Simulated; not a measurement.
**Ge, omega (AlB2-type): geometry optimisation**

Computed with DFT, revPBE, plane waves (420 eV) with PAW, scalar-relativistic. (PAW data from PBE, frozen cores regenerated.)

k-point mesh 8×8×11, Fermi-Dirac smearing 0.1 eV, no spin polarisation. Cell and atoms relax.

Starting structure:

```xyz
3
Lattice="4.7727 0.0000 0.0000 -2.3864 4.1333 0.0000 0.0000 0.0000 2.9257" Properties=species:S:1:pos:R:3 pbc="T T T"
Ge    0.0000    0.0000    0.0000
Ge    0.0000    2.7555    1.4628
Ge    2.3864    1.3778    1.4628
```

Task: The pressure at the start is 2.2 GPa. By how much does the volume change?

Result: From 19.24 to 19.73 Å³ per atom, 2.5 %. The final cell has a = 4.936 Å, c = 2.805 Å (c/a = 0.568).

Task: How much energy does the relaxation gain?

Result: 20.9 meV per atom.

Run time: the revPBE relaxation behind this (3 atoms in its input) took 11 s on 2 threads of Arm Neoverse V2. The host was shared, so the time is rough. The program was a development build.
